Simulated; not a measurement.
## YbZnSn: reading a single point

```yaml
crystal:
  lattice:
    - [2.30882, 3.97709, 0.19632]
    - [-2.24723, 3.94153, 0.06308]
    - [0.21427, 0.24083, 7.55814]
  atoms:
    - { symbol: Yb, position: [0.00340, 0.00008, 0.25227] }
    - { symbol: Yb, position: [0.01605, 0.00009, 0.74858] }
    - { symbol: Zn, position: [0.33986, 0.32523, 0.05820] }
    - { symbol: Zn, position: [0.66042, 0.67092, 0.55657] }
    - { symbol: Sn, position: [0.33014, 0.33653, 0.48026] }
    - { symbol: Sn, position: [0.66669, 0.66273, 0.98294] }
```

Method: LDA, collinear spin; PAW, plane waves to 420 eV, 5×5×3 (shifted by 0.5, 0, 0.5 steps) mesh, fermi-dirac occupations (width 0.0355 eV), atoms fixed.

The state carries no moments; the state need not be the lowest.

Contacts: Zn–Sn at 2.65 Å: least valence density 0.33 e/Å³ and ELF 0.45 there. Yb–Zn at 2.84 Å: least valence density 0.19 e/Å³ and ELF 0.14 there. Yb–Sn at 3.07 Å: least valence density 0.19 e/Å³ and ELF 0.20 there. Both are smooth PAW fields, read partly inside the augmentation spheres.
Stress: The pressure is -3.2 GPa (compression positive), so with the atoms held at these fractions the cell would first shrink. The principal stresses -8.1, -1.8, 0.3 GPa differ, so its shape would change too.
At the Fermi level: It is a metal, with about 2.4 states/eV a cell as the mean within 0.25 eV of the Fermi level, mostly Yb f (63 %) and Yb d (21 %).
Charges: Bader charges in e: Yb +1.16, Zn -0.35, Sn -0.81. In the mean Yb gives up most and Sn takes most.

Origin: a strained cell with displaced atoms, so it need not be a known compound. Caveats: the k mesh is coarse if the cell is a metal; f levels without a U or exact exchange are poorly placed.

Run time: the run behind this (6 atoms in its input) needed 1.8 min on one thread (processor not recorded). The program was a development build.
